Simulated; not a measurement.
## Is this SrCoO₃ result the lowest state?

SrCoO₃ is taken as a test cell of our own (not relaxed), 5 atoms in the cell.

Level of theory: DFT, PBE+U, norm-conserving potentials, plane waves, scalar-relativistic in a development build ahead of 0.2.0.

```yaml
crystal:
  lattice:
    - [3.84, 0, 0]
    - [0, 3.84, 0]
    - [0, 0, 3.84]
  atoms:
    - { symbol: Sr, position: [0, 0, 0] }
    - { symbol: Co, position: [0.5, 0.5, 0.5], spin: 3.0 }
    - { symbol: O, position: [0.5, 0.5, 0] }
    - { symbol: O, position: [0.5, 0, 0.5] }
    - { symbol: O, position: [0, 0.5, 0.5] }
kpoints:
  mp_grid: { grid: [6, 6, 6], shift: [0, 0, 0] }
hamiltonian:
  xc: pbe
  pseudopotentials: { kind: nc }
  hubbard: { sites: [{ site: 1, l: d, u_eff: 3.3 }] }
magnetization:
  spin_polarized: true
scf:
  lower_state_search: standard
  occupations: { method: gaussian, width: 0.1 }
```

Settings in force: cutoff 1306 eV, smearing width 0.1 eV; standard search for lower states.

The run converged after 44 iterations in all: spin-polarised, site moments Co2 2.38 μB, total 3.08 μB per cell.

The mesh is too coarse to rank close states of a metal with certainty: differences of some tens of meV/atom may change, at times in sign.

A static U favours moments and orbital order; the result depends on U and need not be the measured state. With one magnetic atom in the cell its copies can only be parallel; orders in a larger cell may lie lower.

Site moments are taken inside atomic spheres and don't add up to the total.

Eigenvalues of the Hubbard occupation matrices: Co2 up 0.87 0.87 1.00 1.00 1.00, down 0.28 0.28 0.38 0.38 0.98.

Task: The run converged. Is this the lowest state of the cell, and if not, what lies lower and how is it reached?

Result: No lower state turned up: it is the lowest of 2 states reached by 4 converged runs, and the next lies 10.8 meV/atom higher (spin-polarised, site moments Co2 2.40, O3 0.23 μB, total 3.05 μB per cell). The run first closed 27.0 meV/atom higher, and its search went on from there. That doesn't prove a ground state. Only collinear orders within this cell were tried; the true ground state may need a larger cell. No run without spin polarisation was made.

Cost: 4 timed runs behind this (PBE+U single point; inputs of 5 atoms) took 4.3 to 11 min of wall time each, on 2 threads (processor not recorded).
